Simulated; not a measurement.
An input:

```yaml
crystal:
  lattice:
    - [2.4862198279, 0.0, 0.0]
    - [-1.243109914, 2.1531295304, 0.0]
    - [0.0, 0.0, 8.121905612]
  atoms:
    - { symbol: Cu, position: [1.0, 1.0, 0.0] }
    - { symbol: Cu, position: [1.0, 1.0, 0.5] }
    - { symbol: Cu, position: [0.3333333333, 0.6666666667, 0.25] }
    - { symbol: Cu, position: [0.6666666667, 0.3333333333, 0.75] }
hamiltonian:
  xc: pbesol
  pseudopotentials:
    kind: paw
    paw:
      Cu: "pseudopotentials/Cu.paw"
basis:
  ecutwfc: 420
  fft_grid_basis: typed
kpoints:
  mp_grid: { grid: [16, 16, 5], shift: [0, 0, 0] }
magnetization:
  spin_polarized: false
scf:
  occupations: { method: fermi_dirac, width: 0.1 }
  lower_state_search: "off"
output:
  stress: true
  write_density: true
  write_potential: true
  elf: true
  volumetric_format: npy
```

and its output:

```
Warning: the record states the generating functional pbe (its physics header spells it `PBE`), which answers neither for hamiltonian.xc's functional nor for the pbesol family's — results may be inconsistent (PPs are generated against a specific XC)
Engine: dft, x86_64-unknown-linux-gnu
Pseudopotentials: kind: paw
Pseudopotential: Cu, paw, valence charge 19, recommended cutoff 420 eV (normal) 
Functional definition: PBEsol
  exchange = pbesol_x
  correlation = pbesol_c
Crystal: 4 atoms, lattice volume = 43.478 Å³
Basis set: ecut = 420 eV, 825 PW (Γ)
Bands: 46, of which v1, the nominal top of the filled ones, is band 38 counted from 1 (37 counted from 0)
Symmetry: 24 space group operations
Space group: P63/mmc (ITA 194), of the structure as read, at distance tolerance 3.5e-5 Å
k-points: 90 of 1280
Non-local potential: Cu, projectors of the file, l = 0: 3, l = 1: 2, l = 2: 3, l = 3: 1
PAW form: soft (Blöchl's): semilocal exchange-correlation on the pseudo side does not see the compensation charge
PAW frozen core: Cu, regenerated for the run's functional, and the local potential with it (the file was generated under x = pbe(κ = 0.804, μ = 0.2195149727645171), c = pbe(β = 0.06672455060314922))
PAW one-centre angular grid: Cu, 590 points (default); XC on 64 Gauss nodes
Initial density: superposition of atomic densities (neutral atoms: chi_scale 0, normalization atom), corrected by the library's trained network
Initial wavefunctions: pseudopotential atomic-orbital guess
Functional: x = pbesol(κ = 0.804, μ = 0.12345679012345678), c = pbesol(β = 0.046)
SCF iter   1: F=—  HF=-26355.074639 eV  |F-HF|=—  |Δ(HF+E_count)|=         —  Δρ=2.16e-2  dr2=1.03e-1  ethr=1.77e-3  ⟨swp⟩=5.2  Hψ=12939  notcnv=0  defer=114
SCF iter   2: F=—  HF=-26355.052108 eV  |F-HF|=—  |Δ(HF+E_count)|=   2.25e-2  Δρ=2.51e-3  dr2=1.75e-3  ethr=1.36e-4  ⟨swp⟩=2.0  Hψ=7133  notcnv=0  defer=161
SCF iter   3: F=—  HF=-26355.051112 eV  |F-HF|=—  |Δ(HF+E_count)|=   9.97e-4  Δρ=2.48e-3  dr2=1.74e-3  ethr=2.31e-6  ⟨swp⟩=2.5  Hψ=6910  notcnv=0  defer=161
SCF iter   4: F=—  HF=-26355.050467 eV  |F-HF|=—  |Δ(HF+E_count)|=   6.45e-4  Δρ=2.50e-4  dr2=1.73e-5  ethr=2.28e-6  ⟨swp⟩=2.3  Hψ=5505  notcnv=0  defer=161
SCF iter   5: F=—  HF=-26355.050537 eV  |F-HF|=—  |Δ(HF+E_count)|=   7.02e-5  Δρ=6.04e-5  dr2=3.07e-6  ethr=2.28e-8  ⟨swp⟩=2.0  Hψ=7418  notcnv=0  defer=161
SCF iter   6: F=—  HF=-26355.050536 eV  |F-HF|=—  |Δ(HF+E_count)|=   5.81e-7  Δρ=1.83e-5  dr2=3.77e-7  ethr=4.04e-9  ⟨swp⟩=1.4  Hψ=4084  notcnv=0  defer=161
SCF iter   7: F=-26355.050536 eV  HF=-26355.050536 eV  |F-HF|=1.32e-7  |Δ(HF+E_count)|=   1.16e-7  Δρ=1.64e-5  dr2=9.67e-8  ethr=1.32e-10  ⟨swp⟩=11.2  Hψ=28443  notcnv=0
SCF 1 converged in 7 iterations: F = -26355.050536 eV  dr2 = 9.67e-8
SCF converged after 7 iterations
Free energy (F): -26355.050536 eV
Harris-Foulkes:  -26355.050536 eV  (|F-HF|=1.32e-7)
Internal energy: -26355.006343 eV  (E = F + TS)
E sigma→0 (E₀):  -26355.028440 eV
Entropy (-TS):   -0.044193 eV (-11.048 meV/atom)
Fermi energy:    18.417571 eV
--- Per-component energies (eV) ---
  E_band       = -1321.345740
  E_kinetic    = 1205.001590
  E_local      = -15581.593142  (includes V_loc(G=0)·N_el)
  E_nonlocal   = 1562.624637
  E_hartree    = 6874.143391
  E_xc         = -359.254629
  E_vxc        = -465.754847  (∫ρ·V_xc dr)
  E_paw        = -6501.192768  (= ΣΔE_a)
  E_vpaw       = -1789.907880  (= ΣTr[D̂ρ^β])
  E_aug_tail   = 0.001071  (compensation charges beyond the density's cutoff)
  E_ewald      = -13555.561303
  E_core_change = 0.824809  (= ΣΔE_core)
  E_smearing   = -0.044193  (= −TS)
  E_closure    = -0.000000  (closes the sum)
  Σ components = -26355.050536   (vs F -26355.050536, Δ=0.00e0)
--- Stress (GPa, compression-positive) ---
        7.549413      -0.000000       0.000000
       -0.000000       7.549413       0.000000
        0.000000       0.000000       7.659890
  P = ⅓ Tr σ = 7.5862 GPa (75.862 kbar)
--- Band table (eV; the first three rows and the last of 90) ---
  k-point 0: bands = ["-94.0203", "-94.0134", "-94.0050", "-93.9981", "-51.6091", "-51.5375", "-51.5309", "-51.4819", "-51.4819", "-51.4746", "-51.4746", "-51.4652", "-51.4652", "-51.4586", "-51.4577", "-51.4577", "8.3422", "10.5830", "10.5899", "12.8417", "14.8668", "14.8726", "15.1436", "15.1436", "15.1541", "15.1541", "15.1674", "15.3597", "15.3597", "15.3942", "15.3942", "15.9503", "15.9503", "16.2269", "16.2269", "16.4145", "16.4145", "16.7399", "16.7399", "17.1053", "22.6155", "31.5385", "31.5386", "40.2645", "40.9811", "41.4204"]
  k-point 1: bands = ["-94.0198", "-94.0145", "-94.0039", "-93.9985", "-51.6054", "-51.5576", "-51.5107", "-51.4814", "-51.4814", "-51.4757", "-51.4757", "-51.4640", "-51.4640", "-51.4623", "-51.4582", "-51.4582", "8.4391", "9.8294", "11.3919", "12.7846", "14.9128", "14.9426", "15.1455", "15.1576", "15.1576", "15.1703", "15.1703", "15.3365", "15.3365", "15.3696", "15.3696", "15.9789", "15.9789", "16.1931", "16.1931", "16.4611", "16.4611", "16.6930", "16.7158", "16.7158", "23.2678", "29.0983", "34.1094", "40.3213", "40.8081", "41.4951"]
  k-point 2: bands = ["-94.0185", "-94.0166", "-94.0018", "-93.9998", "-51.5948", "-51.5783", "-51.4898", "-51.4800", "-51.4800", "-51.4779", "-51.4779", "-51.4731", "-51.4618", "-51.4618", "-51.4597", "-51.4597", "8.7272", "9.1970", "12.1044", "12.5702", "14.9985", "15.0845", "15.1935", "15.1935", "15.2059", "15.2059", "15.2530", "15.2936", "15.2936", "15.3143", "15.3143", "15.8943", "16.0469", "16.0469", "16.1248", "16.1248", "16.5550", "16.5550", "16.6489", "16.6489", "24.8267", "26.8340", "36.7615", "39.3861", "40.4843", "40.7571"]
  k-point 89: bands = ["-93.9981", "-93.9981", "-93.9896", "-93.9896", "-51.5787", "-51.5771", "-51.5713", "-51.5631", "-51.5542", "-51.5536", "-51.5379", "-51.5361", "-51.5073", "-51.5003", "-51.4963", "-51.4946", "13.9275", "13.9326", "13.9763", "13.9822", "14.1747", "14.2054", "14.2393", "14.2929", "14.8732", "14.9166", "14.9516", "14.9709", "15.7591", "15.7729", "16.1322", "16.1589", "16.5837", "16.6414", "16.7477", "16.7485", "20.9669", "21.2698", "22.7116", "22.7722", "23.0768", "23.4502", "25.3543", "25.8548", "27.2545", "27.7673"]
```

Run time: the PBEsol equation of state behind this (4 atoms in its input) took 4.7 s of wall time on 2 threads of Intel Xeon Platinum 8488C (Sapphire Rapids). The host was shared, so the time is rough. The program was a development build.
